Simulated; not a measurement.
# RaS (Fm-3m, relaxed from a CuPt start): other levels of theory at one geometry, part 2 of 2

Task: rerun one cell of RaS (Fm-3m, relaxed from a CuPt start) with changes to the functional and spin–orbit coupling, and weigh what each level gives against its time. The start comes from a prototype table, not from a measured structure.

DFT at several levels, plane waves, PAW.

## 3. r²SCAN

input.yaml reads:

```yaml
crystal:
  lattice:
    - [2.3412061728, 1.3516960142, 3.8301322086]
    - [-2.3412061728, 1.3516960142, 3.8301322086]
    - [0.0, -2.7033920281, 3.8301322087]
  atoms:
    - { symbol: Ra, position: [0.5, 0.5, 0.5] }
    - { symbol: S, position: [0.0, 0.0, 0.0] }
basis:
  ecutwfc: 600
  ecutrho_ratio: 5
kpoints:
  mp_grid: { grid: [6, 6, 6] }
hamiltonian:
  xc: r2scan
scf:
  occupations: { method: gaussian, width: 0.05 }
output:
  forces: true
  stress: true
  eigenvalues: true
  populations: true
  write_density: true
  write_potential: true
  elf: true
  volumetric_format: npy
```

Run with:

```bash
$ dft run input.yaml --threads 2 --pin off --max-ram 3072MiB --backend cpu --events-out ev --progress --plain --runs-dir out
```

Log:

```text
Warning: RAYON_NUM_THREADS=2 ignored (pool sized by the plan → 2); use --threads N
Engine: dft, x86_64-unknown-linux-gnu
Pseudopotentials: kind: paw
Pseudopotential: Ra, paw, valence charge 20, recommended cutoff 540 eV (normal), Ra.paw
Pseudopotential: S, paw, valence charge 6, recommended cutoff 500 eV (meta_gga), S.paw
Functional definition: r2SCAN
  parameter k0 = 0.174
  parameter k1 = 0.065
  parameter a1 = 4.9479
  exchange = r2scan_x(k0 = k0, k1 = k1, a1 = a1)
  correlation = r2scan_c
Crystal: 2 atoms, lattice volume = 72.725 Å³
Basis set: ecut = 600 eV, 2421 PW (Γ), exchange–correlation on 180×180×180 points (64 copies of the dense FFT grid, shifted against one another)
Bands: 17, of which v1, the nominal top of the filled ones, is band 13 counted from 1 (12 counted from 0)
Symmetry: 12 space group operations
Space group: R-3m (ITA 166), of the structure as read, at distance tolerance 4.2e-5 Å
k-points: 32 of 216
Non-local potential: Ra, projectors of the file, l = 0: 3, l = 1: 3, l = 2: 3, l = 3: 3
Non-local potential: S, projectors of the file, l = 0: 2, l = 1: 2, l = 2: 2
PAW form: soft (Blöchl's): semilocal exchange-correlation on the pseudo side does not see the compensation charge
PAW frozen core: Ra, regenerated for the run's functional (the file was generated under x = pbe(κ = 0.804, μ = 0.2195149727645171), c = pbe(β = 0.06672455060314922))
PAW frozen core: S, regenerated for the run's functional (the file was generated under x = pbe(κ = 0.804, μ = 0.2195149727645171), c = pbe(β = 0.06672455060314922))
PAW one-centre angular grid: Ra, 590 points (default); XC on its mesh's 661 points in the sphere
PAW one-centre angular grid: S, 302 points (default); XC on 160 Gauss nodes
Initial density: superposition of atomic densities (chi_scale 0.1, normalization cell, long waves kept (reshape's long-wave potential 0.00 eV rms))
Initial wavefunctions: pseudopotential atomic-orbital guess
Functional: x = r2scan, c = r2scan; τ floored in thin density (d = 2e-4 eV/Å³)
iter 1 solved again at ethr=2.21e-3 eV; its pass at ethr=3.10e-3 eV (dr2=5.75e-1 eV) is discarded
SCF iter   1: F=—  HF=-16277.750740 eV  |F-HF|=—  |Δ(HF+E_count)|=         —  Δρ=2.30e-2  dr2=5.78e-1  dr2_τ=3.37e-3  ethr=2.21e-3  ⟨swp⟩=1.0  Hψ=4329  notcnv=0
preconditioner: auto → none  [insulator: Δε(μ)=2.442 eV  Ē_g=12.103 eV  σ=0.050 eV  W_gap=1.00  n_scr=14 (ndim 8)  ℏωp=16.3 eV  f_vac=0.000  D(μ)=0.00/eV (n_scr^D=0)  ε∞_Penn≈2.8]
SCF iter   2: F=—  HF=-16277.769434 eV  |F-HF|=—  |Δ(HF+E_count)|=   1.87e-2  Δρ=1.01e-2  dr2=9.99e-2  dr2_τ=2.60e-3  ethr=2.21e-3  ⟨swp⟩=3.0  Hψ=1017  notcnv=0
SCF iter   3: F=—  HF=-16277.785335 eV  |F-HF|=—  |Δ(HF+E_count)|=   1.59e-2  Δρ=4.77e-3  dr2=1.94e-2  dr2_τ=1.74e-3  ethr=3.84e-4  ⟨swp⟩=2.0  Hψ=787  notcnv=0
SCF iter   4: F=—  HF=-16277.783329 eV  |F-HF|=—  |Δ(HF+E_count)|=   2.01e-3  Δρ=9.06e-4  dr2=4.76e-4  dr2_τ=5.47e-5  ethr=7.46e-5  ⟨swp⟩=2.6  Hψ=828  notcnv=0
SCF iter   5: F=—  HF=-16277.783583 eV  |F-HF|=—  |Δ(HF+E_count)|=   2.54e-4  Δρ=2.29e-4  dr2=1.35e-5  dr2_τ=1.42e-6  ethr=1.83e-6  ⟨swp⟩=2.0  Hψ=760  notcnv=0
SCF iter   6: F=—  HF=-16277.783595 eV  |F-HF|=—  |Δ(HF+E_count)|=   1.17e-5  Δρ=1.75e-5  dr2=1.54e-7  dr2_τ=7.30e-9  ethr=5.17e-8  ⟨swp⟩=2.0  Hψ=799  notcnv=0
SCF iter   7: F=-16277.783595 eV  HF=-16277.783595 eV  |F-HF|=4.47e-9  |Δ(HF+E_count)|=   3.67e-8  Δρ=2.58e-6  dr2=5.99e-9  dr2_τ=3.92e-10  ethr=3.85e-10  ⟨swp⟩=11.2  Hψ=4614  notcnv=0
SCF 1 converged in 7 iterations: F = -16277.783595 eV  dr2 = 5.99e-9
SCF converged after 7 iterations
Free energy (F): -16277.783595 eV
Harris-Foulkes:  -16277.783595 eV  (|F-HF|=4.47e-9)
Internal energy: -16277.783595 eV  (E = F + TS)
E sigma→0 (E₀):  -16277.783595 eV
Fermi energy:    8.019708 eV
--- Per-component energies (eV) ---
  E_band       = -600.713856
  E_kinetic    = 431.587604
  E_local      = -3236.857700  (includes V_loc(G=0)·N_el)
  E_nonlocal   = 510.810010
  E_hartree    = 1211.391259
  E_xc         = -679.230137
  E_vxc        = -315.096278  (∫ρ·V_xc dr)
  E_paw        = -12059.429181  (= ΣΔE_a)
  E_vpaw       = -432.219306  (= ΣTr[D̂ρ^β])
  E_aug_tail   = 0.000226  (compensation charges beyond the density's cutoff)
  E_vtau       = 18.274451  (kinetic-family band-sum trace: ∫τ·v_τ [+ j·A + Jᵃ·Aᵃ] dr)
  E_ewald      = -2456.321859
  E_core_change = 0.266183  (= ΣΔE_core)
  E_smearing   = -0.000000  (= −TS)
  E_closure    = -0.000000  (closes the sum)
  Σ components = -16277.783595   (vs F -16277.783595, Δ=0.00e0)
--- Forces (eV/Å), atoms counted from 1 ---
  atom   1  Ra    -0.00000000    -0.00000000    -0.00000000
  atom   2  S     -0.00000000     0.00000000    -0.00000000
  max |Σ_I F_I| component: 1.06e-28 eV/Å
--- Stress (GPa, compression-positive) ---
       -0.046728       0.000000      -0.000000
       -0.000000      -0.046728      -0.000000
        0.000000      -0.000000      -0.106322
  P = ⅓ Tr σ = -0.0666 GPa (-0.666 kbar)
--- Band table (eV; the first three rows and the last of 32) ---
  k-point 0: bands = ["-56.4792", "-56.4792", "-56.4789", "-56.4702", "-56.4702", "-22.0068", "-3.9833", "-3.2155", "-3.2150", "-3.2150", "6.6157", "6.6192", "6.6192", "10.0816", "11.3176", "11.3338", "11.3338"]
  k-point 1: bands = ["-56.4792", "-56.4792", "-56.4789", "-56.4702", "-56.4702", "-22.0003", "-4.3912", "-3.2252", "-3.2250", "-2.7944", "6.0278", "6.3628", "6.3671", "10.9888", "11.3090", "11.7064", "11.7210"]
  k-point 2: bands = ["-56.4792", "-56.4792", "-56.4789", "-56.4702", "-56.4702", "-21.9872", "-4.8534", "-3.2448", "-3.2443", "-2.3049", "5.2066", "5.9422", "5.9481", "11.5879", "12.7836", "12.7996", "12.8085"]
  k-point 31: bands = ["-56.4792", "-56.4792", "-56.4789", "-56.4702", "-56.4702", "-21.9809", "-5.0291", "-3.2532", "-3.2532", "-2.1112", "4.8753", "5.7705", "5.7705", "12.5526", "12.7352", "14.0417", "14.0417"]
--- Löwdin populations: 2 sites ---
  site symbol       q [e]
     0     Ra     18.4044
     1      S      7.3628
  spilling = 0.008954 (of n_electrons = 26.000000)
```

It took 10 s on 2 threads of AMD EPYC 7R43 (Zen 3), shared host; peak memory 0.91 GiB.

This gives: volume 36.362 Å³/atom, pressure -0.07 GPa, gap on the mesh 2.78 eV.

Axes a, b and c in the maps are those of this run's conventional cell (a, b, c = 6.626, 6.626, 6.626 Å).

Density in a lattice plane of the grid's cell (edges 6.63 and 6.63 Å, at 0.000 of the third edge), which holds Ra and S.

Ten even steps from '0' (-0.05 e/Å³) to '9' (41.62 e/Å³):
```
000000000002220000000000
000000000000000000000000
000000000000000000000000
000000000000000000000000
000000000000000000000000
000000000000000000000000
000000000000000000000000
000000000000000000000000
220000000000000000000002
921000000000000000000012
220000000000000000000002
000000000000000000000000
000000000000000000000000
000000000000000000000000
000000000000000000000000
000000000000000000000000
000000000000000000000000
000000000000000000000000
000000000002220000000000
000000000012921000000000
```
Columns run along the first of these edges and rows up along the second, over one cell in 24 and 20 even steps from the bottom left corner. Atoms in the plane (fractional): Ra at (1.00, 0.50), Ra at (0.50, 0.00), S at (0.00, 0.00), S at (0.50, 0.50).

ELF in the same plane.

Ten even steps from '0' (0.00) to '9' (0.86):
```
359995137851015873159995
999984126886568862148999
999873003788888730037899
665531000234443200013556
111100000111111100000111
443200013556665531000234
888730037899999873003788
568862148999999984126886
015873159995359995137851
003773159981018995137730
015873159995359995137851
568862148999999984126886
888730037899999873003788
443200013556665531000234
111100000111111100000111
665531000234443200013556
999873003788888730037899
999984126886568862148999
359995137851015873159995
018995137730003773159981
```
Columns run along the first of these edges and rows up along the second, over one cell in 24 and 20 even steps from the bottom left corner. Atoms in the plane (fractional): Ra at (1.00, 0.50), Ra at (0.50, 0.00), S at (0.00, 0.00), S at (0.50, 0.50).

Both are smooth fields of the valence electrons: close to the nuclei they are not physical.

The highest ELF values outside the cores: 0.87 in the shell around S, 0.8 Å from S.

## 4. PBEsol

input.yaml, as its differences from that of step 3:

```diff
@@ -14,3 +14,3 @@
 hamiltonian:
-  xc: r2scan
+  xc: pbesol
 scf:
@@ -22,5 +22 @@
   populations: true
-  write_density: true
-  write_potential: true
-  elf: true
-  volumetric_format: npy
```

Run with:

```bash
$ dft run input.yaml --threads 2 --pin off --max-ram 3072MiB --backend cpu --events-out ev --progress --plain --runs-dir out
```

Log:

```text
Warning: RAYON_NUM_THREADS=2 ignored (pool sized by the plan → 2); use --threads N
[... 3 set-up lines as earlier in the session ...]
Pseudopotential: S, paw, valence charge 6, recommended cutoff 420 eV (normal), S.paw
Functional definition: PBEsol
  exchange = pbesol_x
  correlation = pbesol_c
Crystal: 2 atoms, lattice volume = 72.725 Å³
Basis set: ecut = 600 eV, 2421 PW (Γ), exchange–correlation on 90×90×90 points (8 copies of the dense FFT grid, shifted against one another)
Bands: 17, of which v1, the nominal top of the filled ones, is band 13 counted from 1 (12 counted from 0)
[... 2 set-up lines as earlier in the session ...]
k-points: 32 of 216
[... 3 set-up lines as earlier in the session ...]
PAW frozen core: Ra, regenerated for the run's functional, and the local potential with it (the file was generated under x = pbe(κ = 0.804, μ = 0.2195149727645171), c = pbe(β = 0.06672455060314922))
PAW frozen core: S, regenerated for the run's functional, and the local potential with it (the file was generated under x = pbe(κ = 0.804, μ = 0.2195149727645171), c = pbe(β = 0.06672455060314922))
PAW one-centre angular grid: Ra, 590 points (default); XC on 64 Gauss nodes
[... 3 set-up lines as earlier in the session ...]
Functional: x = pbesol(κ = 0.804, μ = 0.12345679012345678), c = pbesol(β = 0.046)
SCF iter   1: F=—  HF=-16074.453124 eV  |F-HF|=—  |Δ(HF+E_count)|=         —  Δρ=2.45e-2  dr2=7.56e-1  ethr=3.10e-3  ⟨swp⟩=7.4  Hψ=3446  notcnv=0
preconditioner: auto → none  [insulator: Δε(μ)=1.913 eV  Ē_g=11.300 eV  σ=0.050 eV  W_gap=1.00  n_scr=14 (ndim 8)  ℏωp=16.3 eV  f_vac=0.000  D(μ)=0.00/eV (n_scr^D=0)  ε∞_Penn≈3.1]
SCF iter   2: F=—  HF=-16074.218211 eV  |F-HF|=—  |Δ(HF+E_count)|=   2.35e-1  Δρ=9.96e-3  dr2=1.25e-1  ethr=2.91e-3  ⟨swp⟩=3.0  Hψ=1240  notcnv=0
SCF iter   3: F=—  HF=-16074.205096 eV  |F-HF|=—  |Δ(HF+E_count)|=   1.31e-2  Δρ=5.32e-3  dr2=2.17e-2  ethr=4.82e-4  ⟨swp⟩=2.4  Hψ=805  notcnv=0
SCF iter   4: F=—  HF=-16074.205630 eV  |F-HF|=—  |Δ(HF+E_count)|=   5.34e-4  Δρ=1.16e-3  dr2=1.07e-3  ethr=8.34e-5  ⟨swp⟩=2.2  Hψ=792  notcnv=0
SCF iter   5: F=—  HF=-16074.206284 eV  |F-HF|=—  |Δ(HF+E_count)|=   6.55e-4  Δρ=2.57e-4  dr2=2.38e-5  ethr=4.11e-6  ⟨swp⟩=2.9  Hψ=770  notcnv=0
SCF iter   6: F=—  HF=-16074.206297 eV  |F-HF|=—  |Δ(HF+E_count)|=   1.25e-5  Δρ=2.16e-5  dr2=5.87e-7  ethr=9.14e-8  ⟨swp⟩=2.0  Hψ=763  notcnv=0
SCF iter   7: F=-16074.206297 eV  HF=-16074.206297 eV  |F-HF|=1.33e-8  |Δ(HF+E_count)|=   1.30e-7  Δρ=4.65e-6  dr2=2.37e-8  ethr=3.85e-10  ⟨swp⟩=8.0  Hψ=3302  notcnv=0
SCF 1 converged in 7 iterations: F = -16074.206297 eV  dr2 = 2.37e-8
SCF converged after 7 iterations
Free energy (F): -16074.206297 eV
Harris-Foulkes:  -16074.206297 eV  (|F-HF|=1.33e-8)
Internal energy: -16074.206297 eV  (E = F + TS)
E sigma→0 (E₀):  -16074.206297 eV
Fermi energy:    7.889886 eV
--- Per-component energies (eV) ---
  E_band       = -581.539930
  E_kinetic    = 431.820884
  E_local      = -3244.873692  (includes V_loc(G=0)·N_el)
  E_nonlocal   = 516.738126
  E_hartree    = 1212.942800
  E_xc         = -690.690194
  E_vxc        = -283.856118  (∫ρ·V_xc dr)
  E_paw        = -11844.102754  (= ΣΔE_a)
  E_vpaw       = -427.257724  (= ΣTr[D̂ρ^β])
  E_aug_tail   = 0.000228  (compensation charges beyond the density's cutoff)
  E_ewald      = -2456.321859
  E_core_change = 0.280164  (= ΣΔE_core)
  E_smearing   = -0.000000  (= −TS)
  E_closure    = 0.000000  (closes the sum)
  Σ components = -16074.206297   (vs F -16074.206297, Δ=0.00e0)
--- Forces (eV/Å), atoms counted from 1 ---
  atom   1  Ra    -0.00000000     0.00000000     0.00000000
  atom   2  S     -0.00000000     0.00000000     0.00000000
  max |Σ_I F_I| component: 5.26e-30 eV/Å
--- Stress (GPa, compression-positive) ---
       -1.727926      -0.000000      -0.000000
        0.000000      -1.727926      -0.000000
        0.000000      -0.000000      -1.788201
  P = ⅓ Tr σ = -1.7480 GPa (-17.480 kbar)
--- Band table (eV; the first three rows and the last of 32) ---
  k-point 0: bands = ["-55.1278", "-55.1278", "-55.1276", "-55.1205", "-55.1205", "-21.2168", "-3.4280", "-2.7969", "-2.7960", "-2.7960", "6.7289", "6.7324", "6.7324", "9.4250", "10.8843", "10.9002", "10.9002"]
  k-point 1: bands = ["-55.1278", "-55.1278", "-55.1276", "-55.1205", "-55.1205", "-21.2107", "-3.8570", "-2.8078", "-2.8074", "-2.3568", "6.0755", "6.4653", "6.4695", "10.4004", "10.8701", "11.2617", "11.2761"]
  k-point 2: bands = ["-55.1278", "-55.1278", "-55.1276", "-55.1205", "-55.1205", "-21.1985", "-4.3176", "-2.8298", "-2.8296", "-1.8739", "5.2312", "6.0363", "6.0422", "11.1573", "12.2265", "12.3127", "12.3280"]
  k-point 31: bands = ["-55.1278", "-55.1278", "-55.1276", "-55.1205", "-55.1205", "-21.1926", "-4.4910", "-2.8395", "-2.8395", "-1.6853", "4.8986", "5.8635", "5.8635", "12.1052", "12.2727", "13.5073", "13.5073"]
--- Löwdin populations: 2 sites ---
  site symbol       q [e]
     0     Ra     18.4378
     1      S      7.3045
  spilling = 0.009911 (of n_electrons = 26.000000)
```

Run time: 4.7 s. Hardware: 2 threads of AMD EPYC 7R43 (Zen 3), shared host; peak memory 0.55 GiB.

This gives: volume 36.362 Å³/atom, pressure -1.75 GPa, gap on the mesh 2.31 eV.

## 5. LDA

input.yaml, as its differences from that of step 4:

```diff
@@ -14,3 +14,3 @@
 hamiltonian:
-  xc: pbesol
+  xc: lda
 scf:
```

Run with:

```bash
$ dft run input.yaml --threads 2 --pin off --max-ram 3072MiB --backend cpu --events-out ev --progress --plain --runs-dir out
```

Log:

```text
Warning: RAYON_NUM_THREADS=2 ignored (pool sized by the plan → 2); use --threads N
[... 4 set-up lines as earlier in the session ...]
Functional definition: SPW92
  exchange = slater_x
  correlation = pw_c
Crystal: 2 atoms, lattice volume = 72.725 Å³
Basis set: ecut = 600 eV, 2421 PW (Γ)
Bands: 17, of which v1, the nominal top of the filled ones, is band 13 counted from 1 (12 counted from 0)
[... 2 set-up lines as earlier in the session ...]
k-points: 32 of 216
[... 9 set-up lines as earlier in the session ...]
Functional: x = slater, c = lda
SCF iter   1: F=—  HF=-15881.284058 eV  |F-HF|=—  |Δ(HF+E_count)|=         —  Δρ=2.38e-2  dr2=7.40e-1  ethr=3.10e-3  ⟨swp⟩=7.6  Hψ=3489  notcnv=0
preconditioner: auto → none  [insulator: Δε(μ)=1.937 eV  Ē_g=11.310 eV  σ=0.050 eV  W_gap=1.00  n_scr=14 (ndim 8)  ℏωp=16.3 eV  f_vac=0.000  D(μ)=0.00/eV (n_scr^D=0)  ε∞_Penn≈3.1]
SCF iter   2: F=—  HF=-15881.022174 eV  |F-HF|=—  |Δ(HF+E_count)|=   2.62e-1  Δρ=9.62e-3  dr2=1.15e-1  ethr=2.84e-3  ⟨swp⟩=3.0  Hψ=1244  notcnv=0
SCF iter   3: F=—  HF=-15881.000091 eV  |F-HF|=—  |Δ(HF+E_count)|=   2.21e-2  Δρ=5.15e-3  dr2=2.13e-2  ethr=4.41e-4  ⟨swp⟩=2.2  Hψ=790  notcnv=0
SCF iter   4: F=—  HF=-15880.996152 eV  |F-HF|=—  |Δ(HF+E_count)|=   3.94e-3  Δρ=1.10e-3  dr2=8.80e-4  ethr=8.20e-5  ⟨swp⟩=2.6  Hψ=817  notcnv=0
SCF iter   5: F=—  HF=-15880.996263 eV  |F-HF|=—  |Δ(HF+E_count)|=   1.11e-4  Δρ=2.24e-4  dr2=1.50e-5  ethr=3.39e-6  ⟨swp⟩=2.3  Hψ=674  notcnv=0
SCF iter   6: F=—  HF=-15880.996265 eV  |F-HF|=—  |Δ(HF+E_count)|=   1.71e-6  Δρ=1.36e-5  dr2=1.77e-7  ethr=5.78e-8  ⟨swp⟩=2.8  Hψ=1012  notcnv=0
SCF iter   7: F=-15880.996265 eV  HF=-15880.996265 eV  |F-HF|=6.20e-9  |Δ(HF+E_count)|=   4.91e-8  Δρ=2.96e-6  dr2=8.05e-9  ethr=3.85e-10  ⟨swp⟩=7.0  Hψ=3160  notcnv=0
SCF 1 converged in 7 iterations: F = -15880.996265 eV  dr2 = 8.05e-9
SCF converged after 7 iterations
Free energy (F): -15880.996265 eV
Harris-Foulkes:  -15880.996265 eV  (|F-HF|=6.20e-9)
Internal energy: -15880.996265 eV  (E = F + TS)
E sigma→0 (E₀):  -15880.996265 eV
Fermi energy:    7.712697 eV
--- Per-component energies (eV) ---
  E_band       = -585.729605
  E_kinetic    = 432.394925
  E_local      = -3250.664000  (includes V_loc(G=0)·N_el)
  E_nonlocal   = 521.586671
  E_hartree    = 1213.231825
  E_xc         = -690.393284
  E_vxc        = -285.657664  (∫ρ·V_xc dr)
  E_paw        = -11651.298212  (= ΣΔE_a)
  E_vpaw       = -429.856192  (= ΣTr[D̂ρ^β])
  E_aug_tail   = 0.000231  (compensation charges beyond the density's cutoff)
  E_ewald      = -2456.321859
  E_core_change = 0.467436  (= ΣΔE_core)
  E_smearing   = -0.000000  (= −TS)
  E_closure    = 0.000000  (closes the sum)
  Σ components = -15880.996265   (vs F -15880.996265, Δ=0.00e0)
--- Forces (eV/Å), atoms counted from 1 ---
  atom   1  Ra    -0.00000000     0.00000000     0.00000000
  atom   2  S     -0.00000000     0.00000000    -0.00000000
  max |Σ_I F_I| component: 2.10e-30 eV/Å
--- Stress (GPa, compression-positive) ---
       -2.830949       0.000000       0.000000
       -0.000000      -2.830949      -0.000000
       -0.000000      -0.000000      -2.893356
  P = ⅓ Tr σ = -2.8518 GPa (-28.518 kbar)
--- Band table (eV; the first three rows and the last of 32) ---
  k-point 0: bands = ["-55.2844", "-55.2844", "-55.2842", "-55.2774", "-55.2774", "-21.4514", "-3.5495", "-2.9666", "-2.9657", "-2.9657", "6.5902", "6.5937", "6.5937", "9.1736", "10.6676", "10.6835", "10.6835"]
  k-point 1: bands = ["-55.2844", "-55.2844", "-55.2842", "-55.2774", "-55.2774", "-21.4454", "-3.9958", "-2.9779", "-2.9774", "-2.5092", "5.9196", "6.3241", "6.3283", "10.1646", "10.6560", "11.0455", "11.0599"]
  k-point 2: bands = ["-55.2844", "-55.2844", "-55.2842", "-55.2774", "-55.2774", "-21.4333", "-4.4626", "-3.0004", "-3.0003", "-2.0202", "5.0659", "5.8923", "5.8983", "10.9468", "12.0052", "12.0965", "12.1118"]
  k-point 31: bands = ["-55.2844", "-55.2844", "-55.2842", "-55.2774", "-55.2774", "-21.4274", "-4.6377", "-3.0104", "-3.0104", "-1.8300", "4.7307", "5.7187", "5.7187", "11.9078", "12.0583", "13.2810", "13.2810"]
--- Löwdin populations: 2 sites ---
  site symbol       q [e]
     0     Ra     18.4445
     1      S      7.2940
  spilling = 0.010058 (of n_electrons = 26.000000)
```

It took 6.1 s on 2 threads of AMD EPYC 7R43 (Zen 3), shared host; peak memory 0.52 GiB.

This gives: volume 36.362 Å³/atom, pressure -2.85 GPa, mesh gap 2.23 eV.

## 6. All levels side by side

The summary covers parts 1 to 2.

| level | mesh | gap on the mesh (eV) | pressure (GPa) | time |
| --- | --- | --- | --- | --- |
| PBE | 6×6×6 | 2.44 | 0.0 | 25 s* |
| LDA | 6×6×6 | 2.23 | -2.9 | 6.1 s |
| PBEsol | 6×6×6 | 2.31 | -1.7 | 4.7 s |
| PBE+SOC | 6×6×6 | 2.26 | -0.1 | 37 s* |
| r²SCAN | 6×6×6 | 2.78 | -0.1 | 10 s |

Times are on 2 threads of AMD EPYC 7R43 (Zen 3), shared host. * Includes bands or densities of states.

The pressure runs from -2.9 GPa (LDA) to 0.0 GPa (PBE); a negative pressure means that level wants a smaller cell, a positive one a larger cell. The gap is widest with r²SCAN (2.78 eV) and narrowest with LDA (2.23 eV). Spin–orbit coupling alone moves the gap by -0.18 eV. Total energies of different levels have different zeros and can't be compared.

These are semilocal Kohn-Sham gaps, which aren't the measured quantity. Such gaps usually fall short of the measured ones.
